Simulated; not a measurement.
Theory: DFT PBE, scalar-relativistic, plane waves, PAW. All cells share a 420 eV cutoff and Γ-centred k meshes spaced at most about 0.3 Å⁻¹ (about 0.25 or finer for metals, 2π included). No spin polarisation.

Each guess is relaxed in cell and atoms at zero pressure, on a coarse mesh first where it starts far from rest and then on a converged one. The steps can't lower the symmetry of the start, but it can rise. Energies are static (0 K, no zero-point motion).

Two unrelaxed guesses for Zr₃Ti₂C₅:

Guess 1.

```cif
data_structure
_symmetry_space_group_name_H-M 'R-3m:H'
_symmetry_Int_Tables_number 166
_cell_length_a 3.4354
_cell_length_b 3.4354
_cell_length_c 42.0746
_cell_angle_alpha 90.000
_cell_angle_beta 90.000
_cell_angle_gamma 120.000
_cell_volume 430.03
loop_
_atom_site_label
_atom_site_type_symbol
_atom_site_symmetry_multiplicity
_atom_site_Wyckoff_symbol
_atom_site_fract_x
_atom_site_fract_y
_atom_site_fract_z
_atom_site_occupancy
Zr1 Zr 6 c 0.66667 0.33333 0.03333 1
Zr2 Zr 3 b 0.33333 0.66667 0.16667 1
Ti1 Ti 6 c 0.66667 0.33333 0.23333 1
C1 C 6 c 0.33333 0.66667 0.06667 1
C2 C 3 a 0.00000 0.00000 0.00000 1
C3 C 6 c 0.00000 0.00000 0.20000 1
```

Guess 2.

```cif
data_structure
_symmetry_space_group_name_H-M 'I4/mmm'
_symmetry_Int_Tables_number 139
_cell_length_a 3.4354
_cell_length_b 3.4354
_cell_length_c 24.2917
_cell_angle_alpha 90.000
_cell_angle_beta 90.000
_cell_angle_gamma 90.000
_cell_volume 286.69
loop_
_atom_site_label
_atom_site_type_symbol
_atom_site_symmetry_multiplicity
_atom_site_Wyckoff_symbol
_atom_site_fract_x
_atom_site_fract_y
_atom_site_fract_z
_atom_site_occupancy
Zr1 Zr 4 e 0.50000 0.50000 0.10000 1
Zr2 Zr 2 a 0.00000 0.00000 0.00000 1
Ti1 Ti 4 e 0.50000 0.50000 0.30000 1
C1 C 4 e 0.50000 0.50000 0.20000 1
C2 C 4 e 0.00000 0.00000 0.10000 1
C3 C 2 b 0.50000 0.50000 0.00000 1
```

Problem. Where do they end, and which end is lower?

Solution. Guess 1 ends lower, by 12 meV/atom. Guess 1: R-3m at 14.3 Å³/atom → R-3m at 11.9 Å³/atom; Guess 2: I4/mmm at 14.3 Å³/atom → I4/mmm at 12.0 Å³/atom. Counting C atoms around Ti and Zr (those within 1.25 times the shortest such distance or 1.15 times the sum of covalent radii, 1.27 where that leaves under three), the end of guess 1 and the end of guess 2 both have Zr 6, Ti 6. End of guess 1. Conventional cell: a = 3.237 Å, c = 39.416 Å. Zr on a site of symmetry 3m has 6 C at 2.32 Å and 3 Ti at 3.20 Å; Ti is surrounded by 6 C at 2.23 Å and 6 Zr at 3.20 Å; around C on a site of symmetry 3m lie 3 Ti at 2.23 Å and 3 Zr at 2.32 Å; 3 more sites not described. End of guess 2. Conventional cell: a = 3.247 Å, c = 22.773 Å. Zr on a site of symmetry 4mm is surrounded by 6 C at 2.27–2.39 Å and 4 Ti at 3.21 Å; Ti has 1 C at 2.09 Å, 5 C at 2.24–2.30 Å, 8 Ti at 3.12–3.25 Å and 4 Zr at 3.21 Å; around C on a site of symmetry 4/mmm lie 6 Zr at 2.30–2.39 Å; 3 more sites not described.

Shaken at random and relaxed again, the end of guess 1 came back. Shaken at random and relaxed again, the end of guess 2 came back. For metals, differences of a few meV/atom aren't resolved.
